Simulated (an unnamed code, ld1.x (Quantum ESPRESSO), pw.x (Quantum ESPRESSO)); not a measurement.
**What a changed setting does to a pw.x run (fcc Os)**

Potential: norm-conserving Troullier–Martins (Kleinman–Bylander form), ld1.x (Quantum ESPRESSO) 7.5, PBEsol; core [Xe] 4f14, reference 5d6 6s0 6p0; waves: 6p (bound, empty): rc 3.00 bohr; 5d (bound): rc 1.65 bohr; 6s (bound, empty): rc 2.05 bohr; local part: the s channel; core correction: none.

The reference run (k-mesh 15³, cutoffs 70/280 Ry, Fermi–Dirac 0.01 Ry, mixing_beta 0.4, conv_thr 1e-9, no spin) gives 1.75 GPa at 13.947 Å³/atom, where all-electron LAPW gives -0.08 GPa. This run, with its own iteration cap, changes conv_thr to 1.0, a wrong or extreme entry chosen on purpose.

```
&control
  calculation='scf', prefix='x', pseudo_dir='./', outdir='./tmp', tstress=.true., disk_io='none'
/
&system
  ibrav=0, nat=1, ntyp=1, ecutwfc=70, ecutrho=280, nbnd=11,
  occupations='smearing', smearing='fd', degauss=0.01
/
&electrons
  conv_thr=1, mixing_beta=0.4, electron_maxstep=70
/
ATOMIC_SPECIES
Os 1.0 Os.UPF
CELL_PARAMETERS angstrom
  0.00000000 1.91051419 1.91051419
  1.91051419 0.00000000 1.91051419
  1.91051419 1.91051419 0.00000000
ATOMIC_POSITIONS crystal
Os 0.0000 0.0000 0.0000
K_POINTS automatic
15 15 15 0 0 0
```

```bash
pw.x < Os.scf.in > Os.scf.out
```

Q: How does the run end?

A: It converges in 2 iterations; the free energy moves by +772.7 meV/atom and the pressure by -103.22 GPa. The result is not a property of the crystal.

```
Message from routine setup:
     using ibrav=0 with symmetry is DISCOURAGED, use correct ibrav instead
     lattice parameter (alat)  =       5.1058  a.u.
     unit-cell volume          =      94.1190 (a.u.)^3
     number of electrons       =         8.00
     number of Kohn-Sham states=           11
     kinetic-energy cutoff     =      70.0000  Ry
     charge density cutoff     =     280.0000  Ry
     scf convergence threshold =      1.0E+00
     Exchange-correlation= PBESOL
     number of k points=   120  Fermi-Dirac smearing, width (Ry)=  0.0100
     iteration #  1     ecut=    70.00 Ry     beta= 0.40
     total energy              =     -30.73930433 Ry
     estimated scf accuracy    <       1.42354194 Ry
     iteration #  2     ecut=    70.00 Ry     beta= 0.40
     the Fermi energy is    20.3138 ev
!    total energy              =     -30.67399965 Ry
     estimated scf accuracy    <       0.21060581 Ry
     smearing contrib. (-TS)   =      -0.00282906 Ry
     The total energy is F=E-TS. E is the sum of the following terms:
     one-electron contribution =      15.62124839 Ry
     hartree contribution      =       0.61039299 Ry
     xc contribution           =      -6.26529919 Ry
     ewald contribution        =     -40.63751277 Ry
     convergence has been achieved in   2 iterations
          total   stress  (Ry/bohr**3)                   (kbar)     P=    -1014.61
     Message from routine punch:
     Nothing written, as per user request (disk_io='none')
```

The run took about 5.2 s on one core of a shared host (Neoverse-V1, 32 threads, 247 GiB, load 11).
